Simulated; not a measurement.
A trial cell of MnAl2B3, before relaxation:

```cif
data_structure
_symmetry_space_group_name_H-M 'Cmcm'
_symmetry_Int_Tables_number 63
_cell_length_a 9.1000
_cell_length_b 8.6000
_cell_length_c 3.2500
_cell_angle_alpha 90.000
_cell_angle_beta 90.000
_cell_angle_gamma 90.000
_cell_volume 254.34
loop_
_atom_site_label
_atom_site_type_symbol
_atom_site_symmetry_multiplicity
_atom_site_Wyckoff_symbol
_atom_site_fract_x
_atom_site_fract_y
_atom_site_fract_z
_atom_site_occupancy
Mn1 Mn 4 c 0.50000 0.35400 0.25000 1
Al1 Al 8 g 0.66670 0.14600 0.75000 1
B1 B 8 g 0.83330 0.06000 0.25000 1
B2 B 4 c 0.50000 0.06000 0.25000 1
```

Computed with DFT PBE, scalar-relativistic, plane waves, PAW. Cutoff 420 eV, Gaussian smearing, Γ-centred meshes. Cell and atoms relax first on a coarse mesh, the cell is then made exact in the group found at 0.06 to 0.08 Å, and last on a converged mesh; the steps can't lower the symmetry of their start. Collinear spin, starting moments Mn 4.0 (×2) μB.

A guess keeps its type if space group and coordination stay and the shape of the cell changes little (axis ratios within about 15 %, angles within 6°); the volume may change.

Q: Will the relaxed cell still be of the starting type?

A: It doesn't keep its type. The symmetry stays Cmcm (No. 63). The volume per atom shrinks by 12.5 %, from 10.6 to 9.3 Å³. The shortest distance goes from 1.93 Å (B–B) to 1.74 Å (B–B). Counting neighbours within 15 % of an atom's shortest distance, the start has Al 7, B 2, Mn 7 and the end Al 7, B 2, Mn 7. In detail, at the end Mn is surrounded by 7 B at 2.20–2.26 Å, 2 Mn at 2.66 Å and 4 Al at 2.67 Å; Al is surrounded by 7 B at 2.21–2.40 Å and 2 Mn at 2.67 Å; B on a site of symmetry m is surrounded by 2 B at 1.74 Å, 3 Mn at 2.20–2.25 Å, 1 Al at 2.21 Å and 3 Al at 2.38–2.40 Å; 1 more site not described.

```yaml
crystal:
  lattice:
    - [4.87413, -3.83852, 0.00000]
    - [4.87413, 3.83852, 0.00000]
    - [0.00000, 0.00000, 2.97339]
  atoms:
    - { symbol: Mn, position: [0.14373, 0.85627, 0.25000] }
    - { symbol: Mn, position: [0.85627, 0.14373, 0.75000] }
    - { symbol: Al, position: [0.50913, 0.81382, 0.75000] }
    - { symbol: Al, position: [0.81382, 0.50913, 0.25000] }
    - { symbol: Al, position: [0.18618, 0.49087, 0.75000] }
    - { symbol: Al, position: [0.49087, 0.18618, 0.25000] }
    - { symbol: B, position: [0.78079, 0.89915, 0.25000] }
    - { symbol: B, position: [0.89915, 0.78079, 0.75000] }
    - { symbol: B, position: [0.43750, 0.56250, 0.25000] }
    - { symbol: B, position: [0.56250, 0.43750, 0.75000] }
    - { symbol: B, position: [0.21921, 0.10085, 0.75000] }
    - { symbol: B, position: [0.10085, 0.21921, 0.25000] }
```

The zero of energy is the elements' standard structures at the same level; no fitted shifts are applied.

Q: At what energy does it end?

A: −0.07 eV/atom.

The last run used collinear spin, a 6×6×10 mesh (in the run's order of axes) for its 12-atom cell and Gaussian smearing of 0.10 eV. The magnetic state reached may not be the lowest. Symmetry constrained the relaxation, so the result can be a saddle point. Another cell of the same search, in P-3m1, lies 46 meV/atom lower, so this cell isn't the stable form at this level.

Timing: 3 of the runs behind this (PBE cell relaxation; inputs of 12 atoms) took 53 s to 3.6 min of wall time each, on one thread of Intel Xeon 6975P-C (Granite Rapids). Launch command: `dft run input.yaml --threads 1 --pin off --max-ram 2560MiB --backend cpu --events-out ev --progress --plain --runs-dir out`. The hosts were shared, so the times are rough. The program was a development build.
